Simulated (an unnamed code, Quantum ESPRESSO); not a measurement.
# Sc(0001), 4 layers, one monolayer of S on fcc sites: capacitance across a vacuum gap, part 5 of 7

How does the Fermi level of Sc(0001), 4 layers, one monolayer of S on fcc sites move as charge is added against a counter-electrode?

Quantum ESPRESSO 7.5; plane-wave DFT, PBE, GBRV ultrasoft pseudopotentials; geometry by the unnamed code with PAW datasets.

So far. Step 8 (Ground state: charge 0.0569 e): The electrode's potential over the Fermi level goes from 8.480 to 11.357 eV, the far face's from 3.563 to 3.564 eV. Step 8 (Ground state: charge 0.0569 e): Gauss's law asks for a slope of 180.95 q/A = 1.085 eV/Å in the gap; the run gives 1.085.

**10. Self-consistent run: constant Fermi level -4.5 eV**

GC-SCF turns the question round: the Fermi level is set (gcscf_mu, against the electrode) and the charge is found.

Input file mu0.in:

```
&control
  prefix = 'mu0'
  outdir = './out'
  pseudo_dir = './pseudo'
  calculation = 'scf'
  tprnfor = .true.
/
&system
  ibrav = 0
  nat = 5
  ntyp = 2
  ecutwfc = 40
  ecutrho = 200
  occupations = 'smearing'
  smearing = 'mv'
  degauss = 0.02
  assume_isolated = 'esm'
  esm_bc = 'bc3'
  lgcscf = .true.
  gcscf_mu = -4.5
  gcscf_conv_thr = 0.001
/
&electrons
  conv_thr = 1e-09
  mixing_beta = 0.2
  electron_maxstep = 160
  mixing_mode = 'TF'
  diagonalization = 'rmm-davidson'
  diago_rmm_conv = .false.
  diago_full_acc = .true.
/
ATOMIC_SPECIES
  Sc  44.9559  sc_pbe_v1.uspp.F.UPF
  S   32.0600  s_pbe_v1.4.uspp.F.UPF
CELL_PARAMETERS angstrom
  3.30999999998470 0.00000000000000 0.00000000000000
  1.65499999999235 2.86654408651325 0.00000000000000
  0.00000000000000 0.00000000000000 25.91421000000000
ATOMIC_POSITIONS crystal
  Sc  0.666666666667 0.666666666667 -0.108545454151
  Sc  -0.000000000000 -0.000000000000 -0.006745322151
  Sc  0.666666666667 0.666666666667 0.093603452151
  Sc  -0.000000000000 -0.000000000000 0.207985198298
  S   0.333333333333 0.333333333333 0.263773030064
K_POINTS automatic
  12 12 1 0 0 0
```

Command:

```console
OMP_NUM_THREADS=1 mpirun -n 4 pw.x -nk 4 -in mu0.in > mu0.out
```

What it wrote:

```text
[banner, memory and clock lines left out]
Program PWSCF v.7.5 starts
[citation notice left out]

[...]
Message from routine iosys:
[...]
Message from routine setup:
[...]
bravais-lattice index     =            0
     lattice parameter (alat)  =       6.2550  a.u.
     unit-cell volume          =    1659.2858 (a.u.)^3
     number of atoms/cell      =            5
     number of atomic types    =            2
     number of electrons       =        50.00
     number of Kohn-Sham states=           30
     kinetic-energy cutoff     =      40.0000  Ry
     charge density cutoff     =     200.0000  Ry
     scf convergence threshold =      1.0E-09
     mixing beta               =       0.2000
     number of iterations used =            8  TF        mixing
     Exchange-correlation=  SLA  PW   PBX  PBC
                           (   1   4   3   4   0   0   0)

     Effective Screening Medium Method
     Boundary Conditions: Vacuum-Slab-Metal
     total charge in unit cell        =   0.0000
     grid points for fit at edges     =        4

     >>>>> Grand-Canonical SCF is activated <<<<<
     Initial Total Charge  =     0.000000 e
     Target Fermi Energy   =    -4.500000 eV
     Thr. of Fermi Energy  =     0.001000 eV
     Wave-shift of Kerker  =     0.400000 bohr^-1
     Wave-shift of Hartree =     1.500000 bohr^-1
     Mixing Rate of Fermi  =     0.050000

[...]
PseudoPot. # 1 for Sc read from file:
     ./pseudo/sc_pbe_v1.uspp.F.UPF
     Pseudo is Ultrasoft + core correction, Zval = 11.0
     Generated by new atomic code, or converted to UPF format
     Using radial grid of  849 points,  6 beta functions with:
                l(1) =   0
                l(2) =   0
                l(3) =   1
                l(4) =   1
                l(5) =   2
                l(6) =   2
     Q(r) pseudized with  6 coefficients,  rinner =    1.200   1.200   1.200
                                                       1.200   1.200

     PseudoPot. # 2 for S  read from file:
     ./pseudo/s_pbe_v1.4.uspp.F.UPF
     Pseudo is Ultrasoft + core correction, Zval =  6.0
     Generated by new atomic code, or converted to UPF format
     Using radial grid of  907 points,  6 beta functions with:
                l(1) =   0
                l(2) =   0
                l(3) =   1
                l(4) =   1
                l(5) =   2
                l(6) =   2
     Q(r) pseudized with  8 coefficients,  rinner =    1.300   1.300   1.300
                                                       1.300   1.300

     atomic species   valence    mass     pseudopotential
     Sc               11.00    44.95590     Sc( 1.00)
     S                 6.00    32.06000     S ( 1.00)

      6 Sym. Ops. (no inversion) found

[...]
number of k points=    19  Marzari-Vanderbilt smearing, width (Ry)=  0.0200
[...]
Dense  grid:    79151 G-vectors     FFT dimensions: (  30,  30, 225)

     Smooth grid:    56849 G-vectors     FFT dimensions: (  25,  25, 200)

     Check: negative core charge=   -0.000003

     Initial potential from superposition of free atoms

     starting charge      49.9904, renormalised to      50.0000

     negative rho (up, down):  9.612E-04 0.000E+00
     Starting wfcs are   56 randomized atomic wfcs

     Self-consistent Calculation

     iteration #  1     ecut=    40.00 Ry     beta= 0.20
     Davidson diagonalization with overlap
     ethr =  1.00E-05,  avg # of iterations = 34.7

     negative rho (up, down):  8.676E-04 0.000E+00

     total energy              =    -401.50951555 Ry
     estimated scf accuracy    <       0.11425647 Ry

     total charge of GC-SCF    =      -0.01546996 e
     the Fermi energy          =      -6.77939205 eV
                        (error :       2.27939205 eV)

     iteration #  2     ecut=    40.00 Ry     beta= 0.20
[...]
negative rho (up, down):  8.171E-04 0.000E+00

[...]
total energy              =    -401.51776648 Ry
     estimated scf accuracy    <       0.07320047 Ry

     total charge of GC-SCF    =      -0.01570656 e
     the Fermi energy          =      -4.53356688 eV
                        (error :       0.03356688 eV)

     iteration #  3     ecut=    40.00 Ry     beta= 0.20
     RMM-DIIS diagonalization
     c_bands:  1 eigenvalues not converged
[...]
negative rho (up, down):  7.505E-04 0.000E+00

[...]
total energy              =    -401.48491316 Ry
     estimated scf accuracy    <       0.04718919 Ry

     total charge of GC-SCF    =      -0.01971529 e
     the Fermi energy          =      -4.86315333 eV
                        (error :       0.36315333 eV)

     iteration #  4     ecut=    40.00 Ry     beta= 0.20
     RMM-DIIS diagonalization
     c_bands:  4 eigenvalues not converged
     c_bands:  1 eigenvalues not converged
     c_bands:  1 eigenvalues not converged
[...]
negative rho (up, down):  6.961E-04 0.000E+00

[...]
total energy              =    -401.39424209 Ry
     estimated scf accuracy    <       0.08475968 Ry

     total charge of GC-SCF    =      -0.01975449 e
     the Fermi energy          =      -3.92553701 eV
                        (error :       0.57446299 eV)

     iteration #  5     ecut=    40.00 Ry     beta= 0.20
[...]
negative rho (up, down):  6.496E-04 0.000E+00

[...]
total energy              =    -401.44152082 Ry
     estimated scf accuracy    <       0.04130046 Ry

     total charge of GC-SCF    =      -0.02230811 e
     the Fermi energy          =      -4.85616312 eV
                        (error :       0.35616312 eV)

     iteration #  6     ecut=    40.00 Ry     beta= 0.20
     RMM-DIIS diagonalization
     c_bands:  2 eigenvalues not converged
     c_bands:  4 eigenvalues not converged
[...]
negative rho (up, down):  5.943E-04 0.000E+00

[...]
total energy              =    -401.46137225 Ry
     estimated scf accuracy    <       0.02514761 Ry

     total charge of GC-SCF    =      -0.02097540 e
     the Fermi energy          =      -4.04352690 eV
                        (error :       0.45647310 eV)

[...]
iteration # 35     ecut=    40.00 Ry     beta= 0.20
[...]
negative rho (up, down):  9.035E-04 0.000E+00

[...]
total energy              =    -401.47878906 Ry
     estimated scf accuracy    <          2.0E-09 Ry

     total charge of GC-SCF    =      -0.01125295 e
     the Fermi energy          =      -4.49989391 eV
                        (error :       0.00010609 eV)

     iteration # 36     ecut=    40.00 Ry     beta= 0.20
     RMM-DIIS diagonalization
[...]
negative rho (up, down):  8.982E-04 0.000E+00

[...]
total energy              =    -401.47884113 Ry
     estimated scf accuracy    <          1.5E-09 Ry

     total charge of GC-SCF    =      -0.01125539 e
     the Fermi energy          =      -4.49992458 eV
                        (error :       0.00007542 eV)

     iteration # 37     ecut=    40.00 Ry     beta= 0.20
     RMM-DIIS diagonalization
[...]
negative rho (up, down):  8.944E-04 0.000E+00

[...]
total energy              =    -401.47888712 Ry
     estimated scf accuracy    <          1.1E-09 Ry

     total charge of GC-SCF    =      -0.01125689 e
     the Fermi energy          =      -4.49994528 eV
                        (error :       0.00005472 eV)

     iteration # 38     ecut=    40.00 Ry     beta= 0.20
     RMM-DIIS diagonalization
[...]
negative rho (up, down):  9.000E-04 0.000E+00

[...]
End of self-consistent calculation

          k = 0.0000 0.0000 0.0000 (  7095 PWs)   bands (ev):

   -54.3794 -54.0470 -53.8528 -53.7951 -33.0796 -32.8313 -32.8313 -32.6889
   -32.5453 -32.5453 -32.4617 -32.4100 -32.3415 -32.3415 -32.3313 -32.3313
   -17.4550  -9.3069  -8.8491  -8.0684  -6.8494  -5.7909  -5.7909  -5.0009
    -4.4330  -3.7993  -3.1315  -3.1315  -3.0898  -2.9579

          k = 0.0000 0.0962 0.0000 (  7099 PWs)   bands (ev):

   -54.3772 -54.0447 -53.8507 -53.7926 -33.0764 -32.8496 -32.8355 -32.6845
   -32.5651 -32.5495 -32.4566 -32.4114 -32.3614 -32.3476 -32.3463 -32.3353
   -17.3903  -9.1648  -8.7245  -7.9447  -6.7527  -6.0942  -5.8076  -4.9028
    -4.4152  -3.8434  -3.2908  -3.1163  -3.0557  -3.0369

[...]
the Fermi energy is    -4.5000 ev

!    total energy              =    -401.47866985 Ry
     estimated scf accuracy    <          6.3E-10 Ry

!    total charge of GC-SCF    =      -0.01125825 e
     smearing contrib. (-TS)   =      -0.00146888 Ry
     internal energy E=F+TS    =    -401.47720098 Ry

     The total energy is F=E-TS. E is the sum of the following terms:
     one-electron contribution =  -32054.83447691 Ry
     hartree contribution      =   16013.20143302 Ry
     xc contribution           =     -61.77982397 Ry
     ewald contribution        =   15701.93194329 Ry
     pot.stat. contrib. (-muN) =       0.00372360 Ry

     convergence has been achieved in  38 iterations

     negative rho (up, down):  9.000E-04 0.000E+00

     Forces acting on atoms (cartesian axes, Ry/au):

     atom    1 type  1   force =     0.00000000    0.00000000    0.01030962
     atom    2 type  1   force =     0.00000000    0.00000000   -0.01054374
     atom    3 type  1   force =     0.00000000    0.00000000   -0.00069733
     atom    4 type  1   force =     0.00000000    0.00000000    0.00007572
     atom    5 type  2   force =     0.00000000    0.00000000    0.00123256

     Total force =     0.014815     Total SCF correction =     0.000417

[...]
```

Numbers from this step:

```
Fermi energy                                                   : -4.5 eV
charge found by GC-SCF                                         : -0.01126 e
vacuum line at the lower end of the cell, over the Fermi level : 3.572 eV
slope of the potential above                                   : -0.2147 eV/Å
vacuum line at the upper end of the cell, over the Fermi level : 4.500 eV
```

Electrostatic potential energy of an electron; zero at the Fermi level. The potential energy, planar mean by z:

| z (Å) | potential energy, planar mean (eV) |
| --- | --- |
| -12.5 | 3.57 |
| -12.0 | 3.57 |
| -11.5 | 3.57 |
| -11.0 | 3.57 |
| -10.5 | 3.57 |
| -10.0 | 3.57 |
| -9.5 | 3.57 |
| -9.0 | 3.57 |
| -8.5 | 3.57 |
| -8.0 | 3.57 |
| -7.5 | 3.57 |
| -7.0 | 3.56 |
| -6.5 | 3.55 |
| -6.0 | 3.51 |
| -5.5 | 3.39 |
| -5.0 | 3.07 |
| -4.5 | 2.25 |
| -4.0 | 0.215 |
| -3.5 | -5.07 |
| -3.0 | -12.0 |
| -2.5 | -10.2 |
| -2.0 | -2.23 |
| -1.5 | 0.958 |
| -1.0 | -2.02 |
| -0.5 | -9.74 |
| 0.0 | -11.6 |
| 0.5 | -4.29 |
| 1.0 | 0.569 |
| 1.5 | -0.823 |
| 2.0 | -8.36 |
| 2.5 | -12.5 |
| 3.0 | -6.04 |
| 3.5 | 0.530 |
| 4.0 | 1.81 |
| 4.5 | -1.48 |
| 5.0 | -9.30 |
| 5.5 | -12.4 |
| 6.0 | -6.95 |
| 6.5 | -9.62 |
| 7.0 | -10.6 |
| 7.5 | -0.0696 |
| 8.0 | 4.37 |
| 8.5 | 5.22 |
| 9.0 | 5.30 |
| 9.5 | 5.23 |
| 10.0 | 5.13 |
| 10.5 | 5.03 |
| 11.0 | 4.92 |
| 11.5 | 4.81 |
| 12.0 | 4.71 |
| 12.5 | 4.60 |

Gauss's law asks for a slope of 180.95 q/A = -0.215 eV/Å in the gap; the run gives -0.215.

**11. Self-consistent run: constant Fermi level -3.0 eV**

mu1.in is the input of step 10 with these lines changed:

```diff
@@ -1,3 +1,3 @@
 &control
-  prefix = 'mu0'
+  prefix = 'mu1'
   outdir = './out'
@@ -19,3 +19,3 @@
   lgcscf = .true.
-  gcscf_mu = -4.5
+  gcscf_mu = -3.0
   gcscf_conv_thr = 0.001
```

Command:

```console
OMP_NUM_THREADS=1 mpirun -n 4 pw.x -nk 4 -in mu1.in > mu1.out
```

What it wrote:

```text
[banner, memory and clock lines left out]
Program PWSCF v.7.5 starts
[...]
Message from routine iosys:
[...]
Message from routine setup:
[...]
number of electrons       =        50.00
     number of Kohn-Sham states=           30
     kinetic-energy cutoff     =      40.0000  Ry
     charge density cutoff     =     200.0000  Ry
[...]
number of k points=    19  Marzari-Vanderbilt smearing, width (Ry)=  0.0200
[...]
Dense  grid:    79151 G-vectors     FFT dimensions: (  30,  30, 225)
[...]
negative rho (up, down):  9.612E-04 0.000E+00
     Starting wfcs are   56 randomized atomic wfcs
[...]
negative rho (up, down):  8.695E-04 0.000E+00
[...]
estimated scf accuracy    <       0.11850833 Ry
[...]
the Fermi energy          =      -6.70439205 eV
[...]
negative rho (up, down):  8.421E-04 0.000E+00
[...]
estimated scf accuracy    <       0.15228735 Ry
[...]
the Fermi energy          =      -2.52432611 eV
[...]
negative rho (up, down):  8.197E-04 0.000E+00
[...]
estimated scf accuracy    <       0.14055193 Ry
[...]
the Fermi energy          =      -3.80760403 eV
[...]
negative rho (up, down):  7.426E-04 0.000E+00
[...]
estimated scf accuracy    <       0.04227098 Ry
[...]
the Fermi energy          =      -3.00143126 eV
[...]
negative rho (up, down):  6.843E-04 0.000E+00
[...]
estimated scf accuracy    <       0.13330496 Ry
[...]
the Fermi energy          =      -4.00891358 eV
[...]
negative rho (up, down):  6.373E-04 0.000E+00
[...]
estimated scf accuracy    <       0.03295954 Ry
[...]
the Fermi energy          =      -2.18945066 eV
[...]
negative rho (up, down):  6.156E-04 0.000E+00
[...]
estimated scf accuracy    <       0.02896398 Ry
[...]
the Fermi energy          =      -3.51442584 eV
[...]
negative rho (up, down):  5.540E-04 0.000E+00
[...]
estimated scf accuracy    <       0.00915050 Ry
[...]
the Fermi energy          =      -3.19037157 eV
[...]
negative rho (up, down):  5.190E-04 0.000E+00
[...]
estimated scf accuracy    <       0.00461773 Ry
[...]
the Fermi energy          =      -3.19469277 eV
[...]
negative rho (up, down):  4.979E-04 0.000E+00
[...]
estimated scf accuracy    <       0.00093565 Ry
[...]
the Fermi energy          =      -2.97682583 eV
[...]
negative rho (up, down):  4.881E-04 0.000E+00
[...]
estimated scf accuracy    <       0.00077441 Ry
[...]
the Fermi energy          =      -2.98814541 eV
[...]
negative rho (up, down):  4.115E-04 0.000E+00
[...]
estimated scf accuracy    <       0.00037215 Ry
[...]
the Fermi energy          =      -2.98656857 eV
[...]
negative rho (up, down):  3.998E-04 0.000E+00
[...]
estimated scf accuracy    <       0.00080074 Ry
[...]
the Fermi energy          =      -3.13334044 eV
[...]
negative rho (up, down):  3.746E-04 0.000E+00
[...]
estimated scf accuracy    <       0.00008560 Ry
[...]
the Fermi energy          =      -3.01393925 eV
[...]
negative rho (up, down):  3.644E-04 0.000E+00
[...]
estimated scf accuracy    <       0.00015984 Ry
[...]
the Fermi energy          =      -3.02992255 eV
[...]
negative rho (up, down):  3.275E-04 0.000E+00
[...]
estimated scf accuracy    <       0.00008367 Ry
[...]
the Fermi energy          =      -3.01975243 eV
[...]
negative rho (up, down):  2.913E-04 0.000E+00
[...]
estimated scf accuracy    <       0.00005232 Ry
[...]
the Fermi energy          =      -3.01959297 eV
[...]
negative rho (up, down):  2.759E-04 0.000E+00
[...]
estimated scf accuracy    <       0.00003940 Ry
[...]
the Fermi energy          =      -3.01258262 eV
[...]
negative rho (up, down):  2.473E-04 0.000E+00
[...]
estimated scf accuracy    <       0.00003874 Ry
[...]
the Fermi energy          =      -3.01869731 eV
[...]
negative rho (up, down):  2.424E-04 0.000E+00
[...]
estimated scf accuracy    <       0.00000673 Ry
[...]
the Fermi energy          =      -3.00309239 eV
[...]
negative rho (up, down):  2.432E-04 0.000E+00
[...]
estimated scf accuracy    <       0.00000471 Ry
[...]
the Fermi energy          =      -3.00159742 eV
[...]
negative rho (up, down):  2.327E-04 0.000E+00
[...]
estimated scf accuracy    <       0.00000428 Ry
[...]
the Fermi energy          =      -3.00219681 eV
[...]
negative rho (up, down):  2.364E-04 0.000E+00
[...]
estimated scf accuracy    <       0.00000065 Ry
[...]
the Fermi energy          =      -2.99732769 eV
[...]
negative rho (up, down):  2.538E-04 0.000E+00
[...]
estimated scf accuracy    <       0.00000057 Ry
[...]
the Fermi energy          =      -2.99846411 eV
[...]
negative rho (up, down):  3.134E-04 0.000E+00
[...]
estimated scf accuracy    <       0.00000024 Ry
[...]
the Fermi energy          =      -2.99691677 eV
[...]
negative rho (up, down):  3.428E-04 0.000E+00
[...]
estimated scf accuracy    <       0.00000019 Ry
[...]
the Fermi energy          =      -2.99912732 eV
[...]
negative rho (up, down):  3.977E-04 0.000E+00
[...]
estimated scf accuracy    <       0.00000013 Ry
[...]
the Fermi energy          =      -2.99925503 eV
[...]
negative rho (up, down):  5.298E-04 0.000E+00
[...]
estimated scf accuracy    <       0.00000007 Ry
[...]
the Fermi energy          =      -2.99831505 eV
[...]
negative rho (up, down):  5.426E-04 0.000E+00
[...]
estimated scf accuracy    <       0.00000004 Ry
[...]
the Fermi energy          =      -2.99897730 eV
[...]
negative rho (up, down):  6.681E-04 0.000E+00
[...]
estimated scf accuracy    <       0.00000003 Ry
[...]
the Fermi energy          =      -2.99980504 eV
[...]
negative rho (up, down):  6.915E-04 0.000E+00
[...]
estimated scf accuracy    <       0.00000002 Ry
[...]
the Fermi energy          =      -2.99986570 eV
[...]
negative rho (up, down):  7.345E-04 0.000E+00
[...]
estimated scf accuracy    <       0.00000002 Ry
[...]
the Fermi energy          =      -3.00005632 eV
[...]
negative rho (up, down):  7.667E-04 0.000E+00
[...]
estimated scf accuracy    <          8.8E-09 Ry
[...]
the Fermi energy          =      -3.00000356 eV
[...]
negative rho (up, down):  8.314E-04 0.000E+00
[...]
estimated scf accuracy    <          6.6E-09 Ry
[...]
the Fermi energy          =      -2.99980628 eV
[...]
negative rho (up, down):  8.453E-04 0.000E+00
[...]
estimated scf accuracy    <          1.9E-09 Ry
[...]
the Fermi energy          =      -2.99994418 eV
[...]
negative rho (up, down):  8.464E-04 0.000E+00
[...]
estimated scf accuracy    <          1.8E-09 Ry
[...]
the Fermi energy          =      -2.99987602 eV
[...]
negative rho (up, down):  8.823E-04 0.000E+00
[...]
the Fermi energy is    -2.9999 ev
!    total energy              =    -401.48076376 Ry
     estimated scf accuracy    <          8.6E-10 Ry
!    total charge of GC-SCF    =      -0.02638089 e
     smearing contrib. (-TS)   =      -0.00147723 Ry
     internal energy E=F+TS    =    -401.47928653 Ry
[...]
one-electron contribution =  -32060.29650865 Ry
     hartree contribution      =   16018.66752852 Ry
     xc contribution           =     -61.78806657 Ry
     ewald contribution        =   15701.93194329 Ry
[...]
convergence has been achieved in  37 iterations
     negative rho (up, down):  8.823E-04 0.000E+00
[...]
Total force =     0.015222     Total SCF correction =     0.000475
[...]
```

Read from the output:

| Property | Result |
| --- | --- |
| Fermi energy | -3.000 eV |
| charge found by GC-SCF | -0.02638 e |
| vacuum line at the lower end of the cell, over the Fermi level | 3.571 eV |
| slope of the potential above | -0.5032 eV/Å |
| vacuum line at the upper end of the cell, over the Fermi level | 2.999 eV |

Gauss's law asks for a slope of 180.95 q/A = -0.503 eV/Å in the gap; the run gives -0.503.

[end of part 5 of 7]

[Logs are printed without paths, hosts, clocks, repeated set-up lines and the standing remarks that a program may print on its own settings, such as how far it seeks lower states.]

[Hosts, paths, dates, database ids (printed as entryN), source tags and the programs' standing remarks are cut or masked in the printed files.]

[Maps of the electrostatic potential energy from the unnamed code leave out the sawtooth potential of an applied field or a dipole correction, so their vacuum need not be flat; planar profiles and work functions include it.]
